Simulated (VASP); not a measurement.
# SiGe: single point with PBE+D3(BJ)

Slab: SiGe, a slab with vacuum.

```
CELL_PARAMETERS angstrom
3.92056 0.00000 0.00000
-1.96028 3.39531 0.00000
0.00000 0.00000 28.00000
ATOMIC_POSITIONS crystal
Si 0.33333 0.66667 0.51050
Ge 0.66667 0.33333 0.48950
```

The cell was built by a generator and needn't be a form met in nature.

```yaml
Program: VASP 6.6.1
Task: single point
Functional: PBE
Dispersion: D3(BJ)
Potentials_or_basis: VASP PAW PBE potentials, release 64 (Si, Ge_d)
Cutoff: 520 eV
k_mesh: 12 × 12 × 1
Occupations: gaussian, width 0.1 eV
Spin: no spin polarisation
Dipole_correction: yes
Further_INCAR_settings: ALGO = Fast; EDIFF = 1e-07; NBANDS = 16
```

- Largest force: 0.007 eV/Å
- Band gap on the k mesh: 0.01 eV, direct
- Dispersion energy per atom: -0.172 eV

Forces in eV/Å, atoms in the order of the input:
```
Si   0.000  0.000 -0.007
Ge   0.000  0.000  0.007
```

Levels at points of the mesh, in eV from the valence-band top:
| k point | band 6 | band 7 | band 8 | band 9 | band 10 | band 11 | band 12 | band 13 |
| --- | --- | --- | --- | --- | --- | --- | --- | --- |
| (0.00, 0.00, 0.00) | -11.29 | -3.28 | -0.79 | -0.79 | 1.28 | 2.42 | 3.53 | 3.53 |
| (0.50, 0.00, 0.00) | -9.18 | -7.22 | -2.31 | -1.09 | 0.67 | 1.46 | 5.54 | 6.41 |

Run time: 6.5 min on 1 thread of Intel(R) Xeon(R) Platinum 8375C CPU @ 2.90GHz (Ice Lake), on a shared host, peak memory 0.5 GiB.

PBE gaps usually lie below the measured ones, often by a third to a half.
